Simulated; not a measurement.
## Li: energy change per atom and pressure as volume scale varies

Results calculated with an electronic-structure code, not measured. Plane-wave DFT, scalar-relativistic PAW made under PBE with cores redone for the functional, no dispersion; the given relaxed cell is scaled uniformly, energy at zero smearing counts from the unscaled cell, pressure at the given Fermi-Dirac smearing is positive in compression.

The cell before it is scaled or strained (space group R-3m, No. 166):
```
cell vectors (Å)
   1.5523     0.8962     7.5682
  -1.5523     0.8962     7.5682
   0.0000    -1.7924     7.5682
atoms (fractions of the cell vectors)
Li  0.00000  0.00000  1.00000
Li  0.22227  0.22227  0.22227
Li  0.77773  0.77773  0.77773
```

Settings of every row: spin polarised no; functional RPBE; wave cutoff 420 eV; smearing width 0.1 eV; k mesh 13x13x13.

Atom starting moment: 0 on all atoms.

Limits: the cell comes from a prototype or a list of computed structures and needn't be the stable phase.

```
row  volume scale  V (Å³/atom)  energy change per atom (meV)  pressure (GPa)
  1          0.88        18.53                         14.89             2.1
  2          0.92       19.373                          6.19            1.28
  3          0.96       20.215                          1.44            0.59
  4          1.04         21.9                             ?               ?
  5          1.08       22.742                          5.04           -0.88
  6          1.12       23.584                          10.7           -1.23
```

Question: what energy change per atom and pressure should row 4 give?

Worked fit of energy change per atom. Take u = (V_r/V)^(2/3) − 1 with V_r = 20.215 Å³ an atom, which is twice the finite (Eulerian) strain; such expansions in the strain, on which the Birch-Murnaghan equation of state is built, carry the rest volume and the bulk modulus. The shown rows have u = 0.05974, 0.02877, 0, -0.07552, -0.09766. Least squares give energy change per atom = 1.433 + 104.49 × u + 2034.1 × u² meV; a straight line predicts inner rows, each left out in turn, worse (root mean square 5.4 against 0.12 meV). The rows lie off it by -0.04, 0.07, 0.01, -0.10, 0.07 (root mean square 0.066 meV). The withheld row has u = -0.05198, so the fit gives 1.433 + 104.49 × (-0.05198) + 2034.1 × (-0.05198)² = 1.50 meV.

The calculation gave 1.35 meV. The fit lies 0.15 meV (11 % of the value, 1.1 % of the column's range) above it; its largest miss of a shown row is 0.10 meV.

Worked fit of pressure. Take u = (V_r/V)^(2/3) − 1 with V_r = 20.215 Å³ an atom, which is twice the finite (Eulerian) strain; such expansions in the strain, on which the Birch-Murnaghan equation of state is built, carry the rest volume and the bulk modulus. The shown rows have u = 0.05974, 0.02877, 0, -0.07552, -0.09766. Least squares give pressure = 0.592 + 22.72 × u + 41.9 × u² GPa; a straight line predicts inner rows, each left out in turn, worse (root mean square 0.11 against 0.0055 GPa). All shown rows lie on it to the printed digit. The pressure vanishes at u = -0.0274, or V = 21.08 Å³ an atom, and there the bulk modulus at fixed shape and fractions is B = −V dP/dV = (2/3)(1 + u) dP/du = 13.2 GPa. Letting shape and atoms relax would as a rule lower it, by much in layered, chain or molecular crystals. The withheld row has u = -0.05198, so the fit gives 0.592 + 22.72 × (-0.05198) + 41.9 × (-0.05198)² = -0.48 GPa.

The calculation gave -0.47 GPa. The fit lies 0.01 GPa (0.3 % of the column's range) below it, one unit of the last digit.

Timing: 7 timed runs behind this (RPBE equation of state; inputs of 3 atoms) took 5.3 to 8.1 s of wall time each (median 6.4 s), on 2 threads (processor not recorded). The program was a development build.
